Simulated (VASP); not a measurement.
# Ga3Sb (P1) in VASP: phonons with PBE

Aim: the phonons of Ga3Sb with PBE.

All numbers are computed with VASP 6.6.1; they aren't measurements. Logs are shortened: lines on timing, memory, paths and dates and some standing lists are left out, and cuts for length are marked.

### 1 The crystal as given

The typed cell holds 8 atoms: a = 4.067 Å, b = 5.069 Å, c = 8.621 Å, α = 90.89°, β = 91.63°, γ = 93.30°.

The cell was built by a generator and needn't be a form met in nature.

### 2 Phonons, PBE

The input, POSCAR:

```
Ga3Sb
1.0
    4.0665790000      0.0000000000      0.0000000000
   -0.2914360000      5.0602630000      0.0000000000
   -0.2450110000     -0.1486870000      8.6166280000
Ga Sb
6 2
Direct
    0.0212400000      0.5102420000      0.2541380000
    0.0235190000      0.5118890000      0.7530760000
    0.4988770000      0.4855990000      0.0067220000
    0.5001400000      0.4861140000      0.5057890000
    0.0000490000      0.9116550000      0.0025900000
    0.0007100000      0.9141410000      0.5029940000
    0.5104840000      0.0573090000      0.2527900000
    0.5123140000      0.0602690000      0.7532670000
```

The input, INCAR.step1:

```
ALGO     = Normal         # electronic algorithm
EDIFF    = 1E-8           # SCF threshold, eV
EDIFFG   = -0.002         # ionic threshold
ENCUT    = 520            # plane-wave cutoff, eV
GGA      = PE             # functional
IBRION   = 2              # ionic algorithm
ISIF     = 3              # what is computed and relaxed
ISMEAR   = 0              # smearing method
KPAR     = 8            
LASPH    = T              # aspherical terms in the spheres
LCHARG   = F              # write CHGCAR
LREAL    = F              # projectors in reciprocal space
LWAVE    = F              # write WAVECAR
NELM     = 60             # most SCF steps
NSW      = 40             # ionic steps
PREC     = Accurate       # precision mode
SIGMA    = 0.1            # smearing width, eV
```

The input, INCAR.step2:

```
ALGO     = Normal         # electronic algorithm
EDIFF    = 1E-8           # SCF threshold, eV
ENCUT    = 520            # plane-wave cutoff, eV
GGA      = PE             # functional
IBRION   = 6              # ionic algorithm
ISIF     = 2              # what is computed and relaxed
ISMEAR   = 0              # smearing method
KPAR     = 8            
LASPH    = T              # aspherical terms in the spheres
LCHARG   = F              # write CHGCAR
LREAL    = F              # projectors in reciprocal space
LWAVE    = F              # write WAVECAR
NELM     = 60             # most SCF steps
NFREE    = 2            
NSW      = 1              # ionic steps
POTIM    = 0.015          # step
PREC     = Accurate       # precision mode
SIGMA    = 0.1            # smearing width, eV
```

The input, KPOINTS:

```
k-points
0
Gamma
  6 4 4
```

Potentials or basis: VASP PAW PBE potentials, release 64 (Ga_d, Sb).

Command:

```console
$ cat potpaw_PBE.64/Ga_d/POTCAR potpaw_PBE.64/Sb/POTCAR > POTCAR
$ cp INCAR.step1 INCAR
$ mpirun -np 8 vasp_std > vasp.out
$ cp CONTCAR POSCAR
$ cp INCAR.step2 INCAR
$ mpirun -np 8 vasp_std > vasp.out
```

OUTCAR:

```text
EDIFF = 1E-8
   ENCUT = 520
   GGA = PE
   IBRION = 6
   ISIF = 2
   ISMEAR = 0
   LASPH = T
   LREAL = F
   NELM = 60
   NFREE = 2
   NSW = 1
   POTIM = 0.015
   PREC = Accurate

 ion  position               nearest neighbor table
   1  0.021  0.511  0.254-   4 2.88   7 3.00   7 3.12   7 3.33
   2  0.023  0.512  0.753-   3 2.89   8 3.00   8 3.12   8 3.33
   3  0.498  0.485  0.007-   2 2.89   5 2.89   8 3.05   7 3.06
   4  0.499  0.486  0.506-   1 2.88   6 2.89   7 3.05   8 3.06
   5  0.001  0.911  0.003-   3 2.89   7 3.01   8 3.02   7 3.09   8 3.11
   6  0.001  0.913  0.503-   4 2.89   8 3.01   7 3.02   8 3.09   7 3.10
   7  0.512  0.058  0.253-   1 3.00   5 3.01   6 3.02   4 3.05   3 3.06   5 3.09   6 3.10   1 3.12
                             1 3.33
   8  0.513  0.060  0.753-   2 3.00   6 3.01   5 3.02   3 3.05   4 3.06   6 3.09   5 3.11   2 3.12
                             2 3.33

  LATTYP: Found a triclinic cell.
 ALAT       =     4.0704409400
 B/A-ratio  =     1.6408909823
 C/A-ratio  =     2.1176418987
 COS(alpha) =     0.0058620228
 COS(beta)  =     0.0285383848
 COS(gamma) =     0.6528716943

  Lattice vectors:

 A1 = (   4.0704408903,   0.0006140524,  -0.0001659406)
 A2 = (   4.3613909945,  -5.0585877212,  -0.0011586827)
 A3 = (   0.2456199658,   0.1470243101,  -8.6149816156)

Analysis of symmetry for initial positions (statically):
=====================================================================
 Subroutine PRICEL returns:
 Original cell was already a primitive cell.

 Routine SETGRP: Setting up the symmetry group for a
 triclinic supercell.

 Subroutine GETGRP returns: Found  1 space group operations
 (whereof  1 operations were pure point group operations)
 out of a pool of  2 trial point group operations.

The static configuration has the point symmetry C_1 .

Analysis of symmetry for dynamics (positions and initial velocities):
=====================================================================
 Subroutine PRICEL returns:
 Original cell was already a primitive cell.

 Routine SETGRP: Setting up the symmetry group for a
 triclinic supercell.

 Subroutine GETGRP returns: Found  1 space group operations
 (whereof  1 operations were pure point group operations)
 out of a pool of  2 trial point group operations.

The dynamic configuration has the point symmetry C_1 .

 Subroutine INISYM returns: Found  1 space group operations
 (whereof  1 operations are pure point group operations),
 and found     1 'primitive' translations

----------------------------------------------------------------------------------------

                                     Primitive cell

  volume of cell :     177.4118

  direct lattice vectors                    reciprocal lattice vectors
     4.070440890  0.000614052 -0.000165941     0.245671797  0.014126940  0.007245390
    -0.290950104  5.059201774  0.000992742    -0.000029680  0.197657271  0.003372396
    -0.245619966 -0.147024310  8.614981616     0.000004736 -0.000022505  0.116076609

  length of vectors
     4.070440940  5.067561103  8.619736281     0.246184276  0.197686041  0.116076611

  position of ions in fractional coordinates (direct lattice)
     0.020946053  0.510653122  0.253903751
     0.022504983  0.511695080  0.753285825
     0.498397074  0.485472907  0.006528777
     0.499249799  0.486176738  0.505872158
     0.000695246  0.911326073  0.002711175
     0.001227013  0.913108904  0.502980407
     0.511527882  0.058394340  0.252909599
     0.512784950  0.060390836  0.753174308

  ion indices of the primitive-cell ions
   primitive index   ion index
                 1           1
                 2           2
                 3           3
                 4           4
                 5           5
                 6           6
                 7           7
                 8           8

[... 88 lines left out ...]
   IALGO  =     38    algorithm
   IMIX   =      4    mixing-type and parameters
     AMIX     =   0.40;   BMIX     =  1.00
     AMIX_MAG =   1.60;   BMIX_MAG =  1.00
  volume/ion in A,a.u.               =      22.18       149.65
  Fermi-wavevector in a.u.,A,eV,Ry     =   1.295910  2.448915 22.849394  1.679383
  Thomas-Fermi vector in A             =   2.427400
   LORBIT       =      0    0 simple, 1 ext, 2 COOP (PROOUT), +10 PAW based schemes
   GGA     = PE    functional components
   LHFCALC =     F    Hartree Fock is set to
   AEXX    =    0.0000 exact exchange contribution
   IVDW    =     0    specifies the selected vdW correction
   LEPSILON=     F    determine dielectric tensor
   LRPA    =     F    only Hartree local field effects (RPA)
 finite differences with symmetry
 non-spin polarized calculation
 Gauss-broadening in eV      SIGMA  =   0.10
  energy-cutoff  :      520.00
  volume of cell :      177.41
 maximum number of plane-waves:      4801
   NGX = 15   NGY = 19   NGZ = 33

--------------------------------------- Ionic step        1  -------------------------------------------

 number of electron      88.0000034 magnetization

 Free energy of the ion-electron system (eV)
  ---------------------------------------------------
  ext. energy  EPLUGINS =         0.00000000
  ---------------------------------------------------
  free energy    TOTEN  =       -25.26293374 eV

  energy without entropy =      -25.25141520  energy(sigma->0) =      -25.25717447

------------------------ aborting loop because EDIFF is reached ----------------------------------------

  FORCE on cell =-STRESS in cart. coord.  units (eV):
  Direction    XX          YY          ZZ          XY          YZ          ZX
  --------------------------------------------------------------------------------------
  -------------------------------------------------------------------------------------
  Total        0.0035161      0.0064527      0.0026187     -0.0027535     -0.0002842     -0.0015132
  in kB        0.0317535      0.0582730      0.0236493     -0.0248666     -0.0025664     -0.0136654
  external PRESSURE =       0.0378919 kB  Pullay stress =       0.0000000 kB
[... 107 lines left out ...]
  FREE ENERGIE OF THE ION-ELECTRON SYSTEM (eV)
  ---------------------------------------------------
  free  energy   TOTEN  =       -25.2626837192 eV

  energy  without entropy=      -25.2511881819  energy(sigma->0) =      -25.25693595

[... ionic steps 4 to 46 ...]

--------------------------------------- Ionic step       47  -------------------------------------------

 number of electron      88.0000033 magnetization

------------------------ aborting loop because EDIFF is reached ----------------------------------------
[... 79 lines left out ...]
--------------------------------------- Ionic step       49  -------------------------------------------

 number of electron      88.0000033 magnetization

 Free energy of the ion-electron system (eV)
  ---------------------------------------------------
  ext. energy  EPLUGINS =         0.00000000
  ---------------------------------------------------
  free energy    TOTEN  =       -25.26267900 eV

  energy without entropy =      -25.25112119  energy(sigma->0) =      -25.25690010

 E-fermi :   5.9158     XC(G=0): -10.4391

 val. band max:        5.8702999695   @ k =   0.3333   0.2500  -0.0000
 cond. band min:       5.9292309275   @ k =   0.5000   0.0000   0.2500
 fundamental gap:      0.0589309580
 Fermi energy:         5.9158326186

 k-point     1 :       0.0000    0.0000    0.0000
  band No.  band energies     occupation
      1      -9.1419      2.00000
      2      -9.1049      2.00000
      3      -9.0799      2.00000
      4      -9.0707      2.00000
      5      -9.0692      2.00000
      6      -9.0569      2.00000
[... 1309 lines left out ...]
     51       8.7190      0.00000
     52       9.2242      0.00000

 [... further k-points ...]

------------------------ aborting loop because EDIFF is reached ----------------------------------------

  FORCE on cell =-STRESS in cart. coord.  units (eV):
  Direction    XX          YY          ZZ          XY          YZ          ZX
  --------------------------------------------------------------------------------------
  -------------------------------------------------------------------------------------
  Total        0.0079832      0.0084528      0.0061643      0.0004256     -0.0064271     -0.0054452
  in kB        0.0720946      0.0763362      0.0556690      0.0038439     -0.0580424     -0.0491748
  external PRESSURE =       0.0680332 kB  Pullay stress =       0.0000000 kB
[... 23 lines left out ...]
  FREE ENERGIE OF THE ION-ELECTRON SYSTEM (eV)
  ---------------------------------------------------
  free  energy   TOTEN  =       -25.2626789989 eV

  energy  without entropy=      -25.2511211927  energy(sigma->0) =      -25.25690010

 INTERNAL STRAIN TENSORS FROM DISPLACED ATOMS
 ============================================

 INTERNAL STRAIN TENSOR FOR ION    1 for displacements in x,y,z  (eV/Angst):
          X           Y           Z          XY          YZ          ZX
  --------------------------------------------------------------------------------
  x    -0.30208    -0.05423     0.75366    -2.06732    -0.03332    -0.27878
  y    -0.99032    -0.61800     0.07463    -0.23421     0.29613    -0.11538
  z    -0.15210    -0.04793     0.17721    -0.25093     1.26361     0.41931

 INTERNAL STRAIN TENSOR FOR ION    8 for displacements in x,y,z  (eV/Angst):
          X           Y           Z          XY          YZ          ZX
  --------------------------------------------------------------------------------
  x     0.43835    -0.38361    -0.68804     0.09795    -0.13512    -0.00847
  y     2.00240     1.25557     0.50576     0.26184    -0.07901    -0.08740
  z    -0.20473    -0.00534    -0.04366    -0.21742     0.41311     0.28970

 Eigenvectors and eigenvalues of the dynamical matrix
 ----------------------------------------------------

   1 f  =    4.009257 THz    25.190903 2PiTHz  133.734409 cm-1    16.580946 meV
             X         Y         Z           dx          dy          dz
     -0.125679  2.546180  2.187880     0.268300    0.055727    0.372291
     -0.242295  2.478031  6.490048     0.264250    0.055193    0.372912
      1.885844  2.455452  0.056645    -0.247519   -0.003608   -0.401289
      1.766461  2.385597  4.358479    -0.248744   -0.003202   -0.390271
     -0.262986  4.610184  0.024261     0.089246   -0.000844   -0.175830
     -0.384217  4.545653  4.334073     0.092251    0.002776   -0.172509
      2.003035  0.258559  2.178785    -0.083148   -0.042484    0.147827
      1.884695  0.195109  6.488558    -0.083585   -0.037415    0.147471
[... 243 lines left out ...]
  24 f/i=    0.018059 THz     0.113469 2PiTHz    0.602388 cm-1     0.074687 meV
             X         Y         Z           dx          dy          dz
     -0.125679  2.546180  2.187880     0.239307    0.166729   -0.147224
     -0.242295  2.478031  6.490048     0.239761    0.164780   -0.143133
      1.885844  2.455452  0.056645     0.236614    0.162028   -0.142664
      1.766461  2.385597  4.358479     0.236006    0.160809   -0.144700
     -0.262986  4.610184  0.024261     0.238142    0.164513   -0.147732
     -0.384217  4.545653  4.334073     0.238087    0.159090   -0.146291
      2.003035  0.258559  2.178785     0.319153    0.218021   -0.192851
      1.884695  0.195109  6.488558     0.318374    0.219528   -0.194705

 ELASTIC MODULI CONTR FROM IONIC RELAXATION (kBar)
 Direction    XX          YY          ZZ          XY          YZ          ZX
 --------------------------------------------------------------------------------
 XX         -84.3468    -23.7199     12.7713     -9.8480      0.9296      3.6265
 YY         -23.7199    -36.0642    -18.8515     -7.8795      1.9199      3.3251
 ZZ          12.7713    -18.8515    -41.5250     19.1114     -1.0807      6.9323
 XY          -9.8480     -7.8795     19.1114    -51.4663     -1.2874     -7.6449
 YZ           0.9296      1.9199     -1.0807     -1.2874    -31.9151    -11.2192
 ZX           3.6265      3.3251      6.9323     -7.6449    -11.2192     -7.6740
 --------------------------------------------------------------------------------
```

It took 28 min on 8 MPI ranks of AMD EPYC 9R45 (Zen 5), shared host; peak memory 0.77 GiB.

What came out:

- Relaxed volume: 22.18 Å³/atom
- Relaxed cell: a = 4.070 Å, b = 5.068 Å, c = 8.620 Å, α = 90.87°, β = 91.64°, γ = 93.28°
- Space group after relaxing (to 0.05 Å): P1 (No. 1)
- Highest phonon frequency at Γ, LO-TO splitting left out: 134 cm⁻¹

Final structure:
```xyz
8
Lattice="4.0704 0.0006 -0.0002 -0.2910 5.0592 0.0010 -0.2456 -0.1470 8.6150" Properties=species:S:1:pos:R:3 pbc="T T T"
Ga   -0.1257    2.5462    2.1879
Ga   -0.2423    2.4780    6.4900
Ga    1.8858    2.4555    0.0566
Ga    1.7665    2.3856    4.3585
Ga   -0.2630    4.6102    0.0243
Ga   -0.3842    4.5457    4.3341
Sb    2.0030    0.2586    2.1788
Sb    1.8847    0.1951    6.4886
```

Phonon frequencies in cm⁻¹ (negative: imaginary):
```
              q point                                                                    frequencies
(0.000, 0.000, 0.000)  -1 -1 0 22 29 39 48 51 53 56 60 61 65 78 91 92 99 108 113 118 120 123 127 134
```

Spin-orbit coupling is left out, which matters for the levels of Sb.
